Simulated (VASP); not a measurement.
# Co: energy against the angle between moments

Co, P6_3/mmc (no. 194), 2 atoms in the cell. PBEsol, constrained local moments; PAW potentials Co (PBE set).

I_CONSTRAINED_M: 1; LAMBDA: 10; U: none.

## Input

INCAR.step1:
```
SYSTEM = Co
  PREC = Accurate
  ENCUT = 450
  EDIFF = 1E-4
  NELM = 200
  ALGO = Normal
  ISMEAR = 1
  SIGMA = 0.1
  LREAL = .False.
  LASPH = .True.
  LMAXMIX = 4
  LORBIT = 11
  LWAVE = .True.
  LCHARG = .True.
  GGA = PS
  LNONCOLLINEAR = .True.
  ISYM = -1
  GGA_COMPAT = .False.
  I_CONSTRAINED_M = 1
  RWIGS = 1.23
  NBANDS = 32
  AMIX = 0.2
  BMIX = 1E-4
  AMIX_MAG = 0.8
  BMIX_MAG = 1E-4
  MAGMOM = 2.5 0 0 2.5 0 0
  M_CONSTR = 2.5 0 0 2.5 0 0
  LAMBDA = 1.0
```

INCAR.step2, as INCAR.step1 but for:
```
- EDIFF = 1E-4
- LWAVE = .True.
- LCHARG = .True.
- LAMBDA = 1.0
+ EDIFF = 1E-6
+ LWAVE = .False.
+ LCHARG = .False.
+ LAMBDA = 10
+ ISTART = 1
+ ICHARG = 1
```

INCAR.step3, as INCAR.step2 but for:
```
- EDIFF = 1E-6
- LWAVE = .False.
- LCHARG = .False.
- MAGMOM = 2.5 0 0 2.5 0 0
- M_CONSTR = 2.5 0 0 2.5 0 0
- LAMBDA = 10
- ISTART = 1
- ICHARG = 1
+ EDIFF = 1E-4
+ LWAVE = .True.
+ LCHARG = .True.
+ MAGMOM = 2.4148 0.647 0 2.4148 -0.647 0
+ M_CONSTR = 2.4148 0.647 0 2.4148 -0.647 0
+ LAMBDA = 1.0
```

INCAR.step4, as INCAR.step3 but for:
```
- EDIFF = 1E-4
- LWAVE = .True.
- LCHARG = .True.
- LAMBDA = 1.0
+ EDIFF = 1E-6
+ LWAVE = .False.
+ LCHARG = .False.
+ LAMBDA = 10
+ ISTART = 1
+ ICHARG = 1
```

INCAR.step5:
```
SYSTEM = Co
  PREC = Accurate
  ENCUT = 450
  EDIFF = 1E-4
  NELM = 200
  ALGO = Normal
  ISMEAR = 1
  SIGMA = 0.1
  LREAL = .False.
  LASPH = .True.
  LMAXMIX = 4
  LORBIT = 11
  LWAVE = .True.
  LCHARG = .True.
  GGA = PS
  LNONCOLLINEAR = .True.
  ISYM = -1
  GGA_COMPAT = .False.
  I_CONSTRAINED_M = 1
  RWIGS = 1.23
  NBANDS = 32
  AMIX = 0.2
  BMIX = 1E-4
  AMIX_MAG = 0.8
  BMIX_MAG = 1E-4
  MAGMOM = 2.1651 1.25 0 2.1651 -1.25 0
  M_CONSTR = 2.1651 1.25 0 2.1651 -1.25 0
  LAMBDA = 1.0
```

INCAR.step6, as INCAR.step5 but for:
```
- EDIFF = 1E-4
- LWAVE = .True.
- LCHARG = .True.
- LAMBDA = 1.0
+ EDIFF = 1E-6
+ LWAVE = .False.
+ LCHARG = .False.
+ LAMBDA = 10
+ ISTART = 1
+ ICHARG = 1
```

INCAR.step7:
```
SYSTEM = Co
  PREC = Accurate
  ENCUT = 450
  EDIFF = 1E-4
  NELM = 200
  ALGO = Normal
  ISMEAR = 1
  SIGMA = 0.1
  LREAL = .False.
  LASPH = .True.
  LMAXMIX = 4
  LORBIT = 11
  LWAVE = .True.
  LCHARG = .True.
  GGA = PS
  LNONCOLLINEAR = .True.
  ISYM = -1
  GGA_COMPAT = .False.
  I_CONSTRAINED_M = 1
  RWIGS = 1.23
  NBANDS = 32
  AMIX = 0.2
  BMIX = 1E-4
  AMIX_MAG = 0.8
  BMIX_MAG = 1E-4
  MAGMOM = 1.7678 1.7678 0 1.7678 -1.7678 0
  M_CONSTR = 1.7678 1.7678 0 1.7678 -1.7678 0
  LAMBDA = 1.0
```

INCAR.step8, as INCAR.step7 but for:
```
- EDIFF = 1E-4
- LWAVE = .True.
- LCHARG = .True.
- LAMBDA = 1.0
+ EDIFF = 1E-6
+ LWAVE = .False.
+ LCHARG = .False.
+ LAMBDA = 10
+ ISTART = 1
+ ICHARG = 1
```

INCAR.step9:
```
SYSTEM = Co
  PREC = Accurate
  ENCUT = 450
  EDIFF = 1E-4
  NELM = 200
  ALGO = Normal
  ISMEAR = 1
  SIGMA = 0.1
  LREAL = .False.
  LASPH = .True.
  LMAXMIX = 4
  LORBIT = 11
  LWAVE = .True.
  LCHARG = .True.
  GGA = PS
  LNONCOLLINEAR = .True.
  ISYM = -1
  GGA_COMPAT = .False.
  I_CONSTRAINED_M = 1
  RWIGS = 1.23
  NBANDS = 32
  AMIX = 0.2
  BMIX = 1E-4
  AMIX_MAG = 0.8
  BMIX_MAG = 1E-4
  MAGMOM = 1.25 2.1651 0 1.25 -2.1651 0
  M_CONSTR = 1.25 2.1651 0 1.25 -2.1651 0
  LAMBDA = 1.0
```

INCAR.step10, as INCAR.step9 but for:
```
- EDIFF = 1E-4
- LWAVE = .True.
- LCHARG = .True.
- LAMBDA = 1.0
+ EDIFF = 1E-6
+ LWAVE = .False.
+ LCHARG = .False.
+ LAMBDA = 10
+ ISTART = 1
+ ICHARG = 1
```

INCAR.step11:
```
SYSTEM = Co
  PREC = Accurate
  ENCUT = 450
  EDIFF = 1E-4
  NELM = 200
  ALGO = Normal
  ISMEAR = 1
  SIGMA = 0.1
  LREAL = .False.
  LASPH = .True.
  LMAXMIX = 4
  LORBIT = 11
  LWAVE = .True.
  LCHARG = .True.
  GGA = PS
  LNONCOLLINEAR = .True.
  ISYM = -1
  GGA_COMPAT = .False.
  I_CONSTRAINED_M = 1
  RWIGS = 1.23
  NBANDS = 32
  AMIX = 0.2
  BMIX = 1E-4
  AMIX_MAG = 0.8
  BMIX_MAG = 1E-4
  MAGMOM = 0.647 2.4148 0 0.647 -2.4148 0
  M_CONSTR = 0.647 2.4148 0 0.647 -2.4148 0
  LAMBDA = 1.0
```

INCAR.step12, as INCAR.step11 but for:
```
- EDIFF = 1E-4
- LWAVE = .True.
- LCHARG = .True.
- LAMBDA = 1.0
+ EDIFF = 1E-6
+ LWAVE = .False.
+ LCHARG = .False.
+ LAMBDA = 10
+ ISTART = 1
+ ICHARG = 1
```

INCAR.step13:
```
SYSTEM = Co
  PREC = Accurate
  ENCUT = 450
  EDIFF = 1E-4
  NELM = 200
  ALGO = Normal
  ISMEAR = 1
  SIGMA = 0.1
  LREAL = .False.
  LASPH = .True.
  LMAXMIX = 4
  LORBIT = 11
  LWAVE = .True.
  LCHARG = .True.
  GGA = PS
  LNONCOLLINEAR = .True.
  ISYM = -1
  GGA_COMPAT = .False.
  I_CONSTRAINED_M = 1
  RWIGS = 1.23
  NBANDS = 32
  AMIX = 0.2
  BMIX = 1E-4
  AMIX_MAG = 0.8
  BMIX_MAG = 1E-4
  MAGMOM = 0 2.5 0 0 -2.5 0
  M_CONSTR = 0 2.5 0 0 -2.5 0
  LAMBDA = 1.0
```

INCAR.step14, as INCAR.step13 but for:
```
- EDIFF = 1E-4
- LWAVE = .True.
- LCHARG = .True.
- LAMBDA = 1.0
+ EDIFF = 1E-6
+ LWAVE = .False.
+ LCHARG = .False.
+ LAMBDA = 10
+ ISTART = 1
+ ICHARG = 1
```

KPOINTS:
```
k-points
0
Gamma
  12 12 7
```

POSCAR:
```
Co
1.0
    2.4719999032      0.0000000000      0.0000000000
   -1.2359999516      2.1408147143      0.0000000000
    0.0000000000      0.0000000000      4.0211440800
Co
2
Direct
    0.6666666667      0.3333333333      0.7500000000
    0.3333333333      0.6666666667      0.2500000000
```

Commands (each step's output is kept before the next begins):
```
cat potpaw_PBE.64/Co/POTCAR > POTCAR
cp INCAR.step1 INCAR
mpirun -np 4 vasp_ncl > vasp.out
cp INCAR.step2 INCAR
mpirun -np 4 vasp_ncl > vasp.out
rm WAVECAR CHGCAR CHG
cp INCAR.step3 INCAR
mpirun -np 4 vasp_ncl > vasp.out
cp INCAR.step4 INCAR
mpirun -np 4 vasp_ncl > vasp.out
rm WAVECAR CHGCAR CHG
cp INCAR.step5 INCAR
mpirun -np 4 vasp_ncl > vasp.out
cp INCAR.step6 INCAR
mpirun -np 4 vasp_ncl > vasp.out
rm WAVECAR CHGCAR CHG
cp INCAR.step7 INCAR
mpirun -np 4 vasp_ncl > vasp.out
cp INCAR.step8 INCAR
mpirun -np 4 vasp_ncl > vasp.out
rm WAVECAR CHGCAR CHG
cp INCAR.step9 INCAR
mpirun -np 4 vasp_ncl > vasp.out
cp INCAR.step10 INCAR
mpirun -np 4 vasp_ncl > vasp.out
rm WAVECAR CHGCAR CHG
cp INCAR.step11 INCAR
mpirun -np 4 vasp_ncl > vasp.out
cp INCAR.step12 INCAR
mpirun -np 4 vasp_ncl > vasp.out
rm WAVECAR CHGCAR CHG
cp INCAR.step13 INCAR
mpirun -np 4 vasp_ncl > vasp.out
cp INCAR.step14 INCAR
mpirun -np 4 vasp_ncl > vasp.out
```

## Result

- Bilinear coupling (meV per cell): 213.1
- Biquadratic coupling (meV per cell): 67.1

Energy by angle between the two moments, penalty taken off:

| Angle set | Angle reached | Energy (meV per cell) | Penalty (meV) | Moment in the sphere (muB) |
|---|---|---|---|---|
| 0 | 0.0 | 0.0 | 0.00 | 1.65 |
| 30 | 30.0 | 41.6 | 0.85 | 1.64 |
| 60 | 60.0 | 150.0 | 2.41 | 1.59 |
| 90 | 90.2 | 280.7 | 2.27 | 1.44 |
| 120 | 120.0 | 367.9 | 1.22 | 1.21 |
| 150 | 149.9 | 412.1 | 0.21 | 0.95 |
| 180 | 180.0 | 422.6 | 0.00 | 0.86 |

The fit is E = E0 - J cos(angle) - B cos(angle)^2.

VASP 6.6.1 took 4590 s on 4 cores (Intel Xeon 6975P-C (Granite Rapids)), a shared host.
